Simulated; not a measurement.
# Property card for SiO$_{2}$

All numbers below come from DFT PBE+D3(BJ), scalar-relativistic, plane waves, PAW.

Settings: cutoff 420 eV, Γ-centred mesh 12×12×8 on the computed 3-atom cell, Gaussian smearing of 0.02 eV; no spin polarisation.

The structure is relaxed at this level of theory with its symmetry kept, and needn't be the ground state of this composition.

Space group P-6m2 (No. 187), hexagonal, a = 3.130 Å, c = 3.283 Å. Around Si lie 2 O at 1.64 Å and 3 O at 1.81 Å; around O on its first site lie 3 Si at 1.81 Å; O on its second site is surrounded by 2 Si at 1.64 Å.

* Volume per atom: 9.29 Å³
* Kohn–Sham band gap: 1.77 eV
* Orbital (Löwdin) character of the top 1 eV of the valence band: O 2p 96 %
* Orbital (Löwdin) character of the lowest 1 eV of the conduction band: Si 3s 49 %, O 2s 30 %, O 2p 9 %, unprojected 8 %
* Bader charge by site (e): Si (1 in the cell) 3.25, O (1 in the cell) -1.64, O (1 in the cell) -1.61

Another cell of SiO2 relaxed alike, in P-3m1, lies 0.31 eV/atom lower, so this cell isn't the stable form at this level.

The cell was found from a structure generator's guess, not taken from experiment. Kohn–Sham gaps at this level usually fall short of measured ones. Löwdin shares on free-atom orbitals overweight diffuse shells in the empty bands.

Wall-clock times with 3 atoms in the input, where recorded: PBE+D3(BJ) cell relaxation (2 runs), 8.1 to 8.4 s each; PBE+D3(BJ) single point, 28 s. They ran on one thread of Intel Xeon Platinum 8488C (Sapphire Rapids). Each time covers all that its run computed. The hosts were shared with other jobs. The program was a development build.
